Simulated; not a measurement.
The numbers come from plane-wave PAW DFT: PBE, with U_eff = 1.96 eV on Cu d (all-electron-ortho-atomic projectors), collinear spin, 420 eV, 7×7×5 Γ-centred k points, fermi-dirac occupations (width 0.0247 eV). Nothing was relaxed.

Computed maps in the lattice plane spanned by a (left to right, 3.04 Å, 9 points from zero) and b (bottom to top, 3.04 Å, 9 points from zero), 90° apart, at height 0.000 along c. The fields are smooth PAW ones with compensation charges, not the true ones near nuclei.

Valence density. Digits on a logarithmic scale: 0 up to 0.03 e/Å³, each further digit a factor of 1.6, 9 from 1.3 e/Å³ up:
```
999555599
996677669
556899865
457999975
457999975
556899865
996677669
999555599
999544599
```

Spin density. Ten even steps from '0' (0.00 e/Å³) to '9' (1.13 e/Å³):
```
320000002
000000000
000000000
000022000
000022000
000000000
000000000
320000002
930000003
```

Task: The cell is CuO. Which atoms lie within 0.2 Å of this plane, and where (fractions of a and b)?

Result: Cu at (0.00, 0.00), O at (0.50, 0.50). The whole cell:
```xyz
4
Lattice="2.1515 2.1515 0.0000 -2.1515 2.1515 0.0000 0.0000 0.0000 4.3030" Properties=species:S:1:pos:R:3 pbc="T T T"
Cu    0.0000    0.0000    0.0000
Cu    0.0000    2.1515    2.1515
O     0.0000    0.0000    2.1515
O     0.0000    2.1515    0.0000
```

No atom carries over 0.3 μB, and the net moment is 0.81 μB a cell; the state need not be the lowest.

Origin: a known structure type with other elements, at an estimated volume, so it need not be a known compound.

Time and hardware: the run behind this (4 atoms in its input) took 22 s on one thread (processor not recorded). Command: `dft run input.yaml --threads 1 --pin off --max-ram 2560MiB --backend cpu --events-out ev --progress --plain --runs-dir out`. The program was a development build.
